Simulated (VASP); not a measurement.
A run of VASP 6.6.1 is set up as follows.

The input INCAR:

```
SYSTEM = TaH3
ALGO = Fast ; EDIFF = 1E-7
ENCUT = 520 ; GGA = PS
ISIF = 2 ; ISMEAR = -1
LASPH = .True. ; LCHARG = .False.
LREAL = .False. ; LWAVE = .False.
NBANDS = 15 ; NELM = 100
PREC = Accurate ; SIGMA = 0.15
```

The input KPOINTS:

```
k-points
0
Gamma
  5 5 4
  0 0 0
```

Contents of POSCAR:

```
TaH3
1.0
    0.0000000000      3.2565920000      0.0000000000
    3.2565920000      0.0000000000      0.0000000000
    1.6282960000      1.6282960000     -3.6202160000
Ta H
1 3
Direct
    0.5004943896      0.5001412597     -0.0000933646
   -0.0055411497     -0.0125150046      0.0059112495
    0.7355012848      0.2865190359      0.4754119644
    0.2451672987      0.7447978941      0.4812326115
```

Potentials or basis: VASP PAW PBE potentials, release 64 (Ta_pv, H).

Run with:

```console
$ cat potpaw_PBE.64/Ta_pv/POTCAR potpaw_PBE.64/H/POTCAR > POTCAR
$ mpirun -np 1 vasp_std > vasp.out
```

**Question.** What does it give for the pressure?

**Answer.** -33.4 GPa.

**Question.** Predict the band gap on the k mesh.

**Answer.** None (metal or under the smearing width).

Forces in eV/Å, atoms in the order of the input:
```
Ta   0.077  0.097 -0.402
H   -0.015 -0.069  0.171
H   -0.122 -0.018  0.137
H    0.060 -0.010  0.095
```

Caveat: the k mesh is coarse (spacing up to 0.43 Å⁻¹), so the values aren't converged; the pressure on the cell as given is tens of GPa; the PAW data sets were made with another functional, which shifts forces and pressure a little. The run has no spin-orbit coupling, so splittings on Ta are missing.

The PBEsol single point behind this (4 atoms in its input) took 17 s on one MPI rank of Intel Xeon Platinum 8488C (Sapphire Rapids). The host was shared with other jobs.
